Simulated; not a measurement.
TlSnI3 (cubic perovskite), relaxed with r2SCAN in a plane-wave code: space group Pm-3m (No. 221), cubic; a = 6.168 Å in the conventional setting, 46.92 Å³ an atom. Tl is surrounded by 12 I at 4.36 Å; Sn is surrounded by 6 I at 3.08 Å; I is surrounded by 2 Sn at 3.08 Å and 4 Tl at 4.36 Å. The cell was then strained (x, y and z are the cube axes), with the atoms relaxed again; stress is positive in compression. These are computed values for a spin-unpolarised cell that may be hypothetical; none is a measurement.

- Uniaxial -1.0 % along x, other directions held: r2SCAN's stress changes by +0.48 GPa along the strain and +0.05 GPa across it.
- Epitaxial strain of +1.5 % in the (001) plane: the free normal strain is -0.29 % and the in-plane stress changes by -0.67 GPa.

**Estimate C₁₁, C₁₂ and the bulk modulus from the uniaxial step.** With compression positive, C₁₁ ≈ −Δσ∥/ε = (-0.48)/(-0.0100) = 48 GPa and C₁₂ ≈ (-0.05)/(-0.0100) = 5 GPa; B = (C₁₁ + 2C₁₂)/3 = 19 GPa. A one-sided step carries third-order terms: it reads high by some per cent.

**What do the film's normal strain and stress say about the elastic constants?** ε⊥/ε∥ = (-0.0029)/(+0.0150) = -0.19, which linear elasticity sets to −2C₁₂/C₁₁ = -0.21 from the uniaxial step. The biaxial modulus is M = −Δσ/ε∥ = 45 GPa (C₁₁ + C₁₂ − 2C₁₂²/C₁₁ = 52 GPa).

**How much elastic energy does the film store, with 46.92 Å³ an atom?** u = M ε∥² = −Δσ ε∥ = +0.67 × (+0.0150) = 0.0100 GPa, and 1 GPa Å³ is 6.2415 meV: 2.94 meV an atom. The total energies of the two runs differ by 2.94 meV an atom.

Timing: 3 timed runs behind this (r2SCAN single point; inputs of 5 atoms) took 11 to 18 s of wall time each, on 2 threads (processor not recorded). Launch command: `dft run input.yaml --threads 2 --pin off --max-ram 2211MiB --backend cpu --events-out ev --progress --plain --runs-dir out`. The program was a development build.
